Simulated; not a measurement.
Input

```yaml
crystal:
  lattice:
    - [2.6333883169, 0.0, 0.0]
    - [0.0, 2.6333883169, 0.0]
    - [0.0, 0.0, 3.5531509352]
  atoms:
    - { symbol: Mn, position: [1.0, 1.0, 0.0], spin: 2.046 }
    - { symbol: Mn, position: [0.5, 0.5, 0.5], spin: -2.046 }
hamiltonian:
  xc: revpbe
  pseudopotentials:
    kind: paw
    paw:
      Mn: "pseudopotentials/Mn.paw"
basis:
  ecutwfc: 420
  fft_grid_basis: typed
kpoints:
  mp_grid: { grid: [14, 14, 10], shift: [0, 0, 0] }
magnetization:
  spin_polarized: true
scf:
  occupations: { method: fermi_dirac, width: 0.05 }
  lower_state_search: "off"
output:
  stress: true
```

Output

```
Engine: dft, x86_64-unknown-linux-gnu
Pseudopotentials: kind: paw
Pseudopotential: Mn, paw, valence charge 15, recommended cutoff 420 eV (normal) 
Functional definition: revPBE
  parameter kappa = 1.245
  parameter beta = 0.06672455060314922
  exchange = pbe_x(kappa = kappa, mu = beta*pi^2/3)
  correlation = pbe_c(beta = beta)
Crystal: 2 atoms, lattice volume = 24.640 Å³
Basis set: ecut = 420 eV, 503 PW (Γ)
Bands: 22, of which v1, the nominal top of the filled ones, is band 15 counted from 1 (14 counted from 0)
Symmetry: 16 space group operations
Space group: P4/mmm (ITA 123), of the structure as read, at distance tolerance 2.9e-5 Å
Magnetic group: BNS 123.350 (UNI 1010), of the structure as read, at distance tolerance 2.9e-5 Å
k-points: 216 of 1960
Non-local potential: Mn, projectors of the file, l = 0: 3, l = 1: 2, l = 2: 3, l = 3: 1
PAW form: soft (Blöchl's): semilocal exchange-correlation on the pseudo side does not see the compensation charge
PAW frozen core: Mn, regenerated for the run's functional, and the local potential with it (the file was generated under x = pbe(κ = 0.804, μ = 0.2195149727645171), c = pbe(β = 0.06672455060314922))
PAW one-centre angular grid: Mn, 590 points (default); XC on 64 Gauss nodes
Initial density: superposition of atomic densities (chi_scale 0.1, normalization cell)
Starting moments: Σ|m| = 4.092 μB on 2 of 2 sites
Starting magnetic order: antiferromagnet; a translation exchanges its spin sublattices: spin-degenerate at every k-point
Initial wavefunctions: pseudopotential atomic-orbital guess
Functional: x = revpbe(κ = 1.245, μ = 0.2195149727645171), c = pbe(β = 0.06672455060314922)
SCF iter   1: F=—  HF=-7804.340633 eV  |F-HF|=—  |Δ(HF+E_count)|=         —  Δρ=5.07e-2 (↑5.07e-2 ↓5.07e-2)  dr2=1.51e0  dr2_m=1.12e-1  M=0.000 μB ∫|m|=3.716 μB  β_m=1.00  ethr=3.10e-3  ⟨swp⟩=3.5  Hψ=16995  notcnv=0
SCF iter   2: F=—  HF=-7804.225997 eV  |F-HF|=—  |Δ(HF+E_count)|=   1.15e-1  Δρ=2.41e-2 (↑2.41e-2 ↓2.41e-2)  dr2=2.40e-1  dr2_m=6.15e-2  M=0.000 μB ∫|m|=4.036 μB  β_m=1.00  ethr=3.10e-3  ⟨swp⟩=2.8  Hψ=9164  notcnv=0  defer=206
SCF iter   3: F=—  HF=-7804.153947 eV  |F-HF|=—  |Δ(HF+E_count)|=   7.21e-2  Δρ=1.21e-2 (↑1.21e-2 ↓1.21e-2)  dr2=1.35e-2  dr2_m=2.43e-2  M=0.000 μB ∫|m|=4.226 μB  β_m=1.00  ethr=8.01e-4  ⟨swp⟩=2.1  Hψ=7100  notcnv=0  defer=206
SCF iter   4: F=—  HF=-7804.164471 eV  |F-HF|=—  |Δ(HF+E_count)|=   1.05e-2  Δρ=4.26e-3 (↑4.26e-3 ↓4.26e-3)  dr2=1.99e-4  dr2_m=3.95e-3  M=0.000 μB ∫|m|=4.316 μB  β_m=1.00  ethr=4.51e-5  ⟨swp⟩=2.8  Hψ=10353  notcnv=0  defer=202
SCF iter   5: F=—  HF=-7804.189284 eV  |F-HF|=—  |Δ(HF+E_count)|=   2.48e-2  Δρ=3.55e-3 (↑3.55e-3 ↓3.55e-3)  dr2=8.53e-4  dr2_m=2.54e-3  M=0.000 μB ∫|m|=4.380 μB  β_m=0.30  ethr=6.64e-7  ⟨swp⟩=2.0  Hψ=8538  notcnv=0  defer=202
Mixer restart at iter 5: flushing history
spin-set hold released at iteration 5 (site moments contracting): the magnetisation degrees of freedom join the quasi-Newton model from the next iteration; the mixer history was flushed
SCF iter   6: F=—  HF=-7804.210650 eV  |F-HF|=—  |Δ(HF+E_count)|=   2.14e-2  Δρ=4.23e-3 (↑4.23e-3 ↓4.23e-3)  dr2=2.60e-4  dr2_m=3.94e-3  M=0.000 μB ∫|m|=4.414 μB  β_m=0.57  ethr=6.64e-7  ⟨swp⟩=2.0  Hψ=8750  notcnv=0  defer=201
SCF iter   7: F=—  HF=-7804.237009 eV  |F-HF|=—  |Δ(HF+E_count)|=   2.64e-2  Δρ=5.10e-3 (↑5.10e-3 ↓5.10e-3)  dr2=1.26e-3  dr2_m=5.44e-3  M=0.000 μB ∫|m|=4.553 μB  β_m=0.82  ethr=6.64e-7  ⟨swp⟩=2.4  Hψ=9459  notcnv=0  defer=201
SCF iter   8: F=—  HF=-7804.240568 eV  |F-HF|=—  |Δ(HF+E_count)|=   3.56e-3  Δρ=3.78e-3 (↑3.78e-3 ↓3.78e-3)  dr2=8.85e-3  dr2_m=1.90e-4  M=0.000 μB ∫|m|=4.601 μB  β_m=0.71  ethr=6.64e-7  ⟨swp⟩=2.9  Hψ=10509  notcnv=0  defer=201
SCF iter   9: F=—  HF=-7804.238880 eV  |F-HF|=—  |Δ(HF+E_count)|=   1.69e-3  Δρ=5.21e-4 (↑5.21e-4 ↓5.21e-4)  dr2=1.94e-5  dr2_m=5.37e-5  M=0.000 μB ∫|m|=4.667 μB  β_m=0.86  ethr=6.64e-7  ⟨swp⟩=2.6  Hψ=9948  notcnv=0  defer=207
SCF iter  10: F=—  HF=-7804.238925 eV  |F-HF|=—  |Δ(HF+E_count)|=   4.48e-5  Δρ=1.92e-4 (↑1.92e-4 ↓1.92e-4)  dr2=1.38e-6  dr2_m=7.37e-6  M=0.000 μB ∫|m|=4.676 μB  β_m=0.93  ethr=6.46e-8  ⟨swp⟩=2.0  Hψ=7266  notcnv=0  defer=206
SCF iter  11: F=—  HF=-7804.238937 eV  |F-HF|=—  |Δ(HF+E_count)|=   1.23e-5  Δρ=7.79e-5 (↑7.79e-5 ↓7.79e-5)  dr2=1.25e-6  dr2_m=2.41e-7  M=0.000 μB ∫|m|=4.680 μB  β_m=0.82  ethr=4.62e-9  ⟨swp⟩=2.1  Hψ=7844  notcnv=0  defer=206
SCF iter  12: F=-7804.238937 eV  HF=-7804.238937 eV  |F-HF|=2.05e-8  |Δ(HF+E_count)|=   3.53e-7  Δρ=9.33e-6 (↑9.33e-6 ↓9.33e-6)  dr2=6.82e-9  dr2_m=1.56e-8  M=0.000 μB ∫|m|=4.681 μB  ethr=3.33e-10  ⟨swp⟩=2.8  Hψ=17358  notcnv=0
SCF 1 converged in 12 iterations: F = -7804.238937 eV  dr2 = 6.82e-9
SCF converged after 12 iterations
Magnetization: 0.0000 μB (15.0000 up, 15.0000 down)
Absolute magnetization: 4.6811 μB (∫|ρ↑−ρ↓|)
Spin contamination: 1.7574 ħ² per cell (⟨S²⟩ above its minimum at these occupations)
Per-site moments (μB) at R_I (Å): [(2.2345390661206013, 1.0616236595565374), (-2.2345390661206013, 1.0616236595565374)]
Free energy (F): -7804.238937 eV
Harris-Foulkes:  -7804.238937 eV  (|F-HF|=2.05e-8)
Internal energy: -7804.219438 eV  (E = F + TS)
E sigma→0 (E₀):  -7804.229187 eV
Entropy (-TS):   -0.019499 eV (-9.749 meV/atom)
Fermi energy:    17.585153 eV
--- Per-component energies (eV) ---
  E_band       = -395.543788
  E_kinetic    = 608.472382
  E_local      = -3416.009029  (includes V_loc(G=0)·N_el)
  E_nonlocal   = 478.628509
  E_hartree    = 1408.528295
  E_xc         = -228.584689
  E_vxc        = -292.364781  (∫ρ·V_xc dr)
  E_paw        = -2603.595799  (= ΣΔE_a)
  E_vpaw       = -591.323002  (= ΣTr[D̂ρ^β])
  E_aug_tail   = -0.000019  (compensation charges beyond the density's cutoff)
  E_ewald      = -4051.588025
  E_core_change = -0.071063  (= ΣΔE_core)
  E_smearing   = -0.019499  (= −TS)
  E_closure    = -0.000000  (closes the sum)
  Σ components = -7804.238937   (vs F -7804.238937, Δ=0.00e0)
--- Stress (GPa, compression-positive) ---
       -4.706278      -0.000000       0.000000
       -0.000000      -4.706278      -0.000000
        0.000000      -0.000000      -4.065350
  P = ⅓ Tr σ = -4.4926 GPa (-44.926 kbar)
```

Cost: the revPBE equation of state behind this (2 atoms in its input) needed 7.2 s of wall time on 2 threads of Intel Xeon Platinum 8259CL (Skylake/Cascade Lake). The host was shared with other jobs. The program was a development build.
